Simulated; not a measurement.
Level of theory: DFT PBE, scalar-relativistic, plane waves, PAW. Settings: cutoff 420 eV, Γ-centred meshes spaced at most about 0.3 Å⁻¹, and about 0.25 Å⁻¹ or finer for metals (2π included), Gaussian smearing. No spin polarisation in the final relaxations.

These are static total energies at zero pressure. All come from trial cells, and lower structures may exist.

Question: Order these relaxed structures of BiSb3O by energy, lowest first, with the energy over the lowest of them.
A.

```
Sb Bi O
1.0
     4.92098    0.00000    0.00000
     0.00000    4.92098    0.00000
     0.00000    0.00000    4.92098
Sb Bi O
3 1 1
Direct
  0.50000 0.50000 0.00000
  0.00000 0.50000 0.50000
  0.50000 0.00000 0.50000
  0.00000 0.00000 0.00000
  0.50000 0.50000 0.50000
```

B.

```
Sb Bi O
1.0
     6.49585    0.00000    0.00000
    -3.24793    5.62557    0.00000
     0.00000    0.00000    4.21833
Sb Bi O
3 1 1
Direct
  0.50000 0.00000 0.50000
  0.00000 0.50000 0.50000
  0.50000 0.50000 0.50000
  0.00000 0.00000 0.50000
  0.00000 0.00000 0.00000
```

C.

```
Sb Bi O
1.0
     3.47689    2.00738    3.02839
    -3.47689    2.00738    3.02839
     0.00000   -4.01476    3.02839
Sb Bi O
3 1 1
Direct
  0.54521 0.08567 0.54521
  0.54521 0.54521 0.08567
  0.08567 0.54521 0.54521
  0.98186 0.98186 0.98186
  0.54066 0.54066 0.54066
```

D.

```
Sb Bi O
1.0
    -3.16046    3.16046    3.55704
     3.16046   -3.16046    3.55704
     3.16046    3.16046   -3.55704
Sb Bi O
3 1 1
Cartesian
  0.0000 3.1605 0.1752
  0.0000 3.1605 3.3819
  0.0000 0.0000 3.5570
  0.0000 0.0000 0.0000
  3.1605 0.0000 1.7785
```

Answer: D (0 meV/atom), C (96 meV/atom), A (112 meV/atom), B (389 meV/atom). Forms: D I-4m2; C R3m; A antiperovskite type, Pm-3m; B P6/mmm. Counting Bi or Sb atoms around O (for each partner element, those within 1.25 times its shortest distance or 1.15 times the sum of covalent radii, where it is the nearest in units of that sum or under 1.3; a plus sign parts groups by distance over the sum of covalent radii; the shortest distance is added where it exceeds 1.18 times the sum of covalent radii): D has O 2; C has O 3+3; A has O 6 from 2.5 Å; B has O 2.

These runs have no spin–orbit coupling, which can matter for Bi and Sb. Cells relaxed within their symmetry can be saddle points. Some structure types and database cells were kept out of the candidates from the start, so a known form may be missing.

Cost: 4 of the runs behind this (PBE cell relaxation; inputs of 5 atoms) needed 40 s to 2.5 min of wall time each, on one thread of Intel Xeon Platinum 8259CL (Skylake/Cascade Lake). Launch command: `dft run input.yaml --threads 1 --pin off --max-ram 2560MiB --backend cpu --events-out ev --progress --plain --runs-dir out`. The hosts were shared, and the program was a development build.
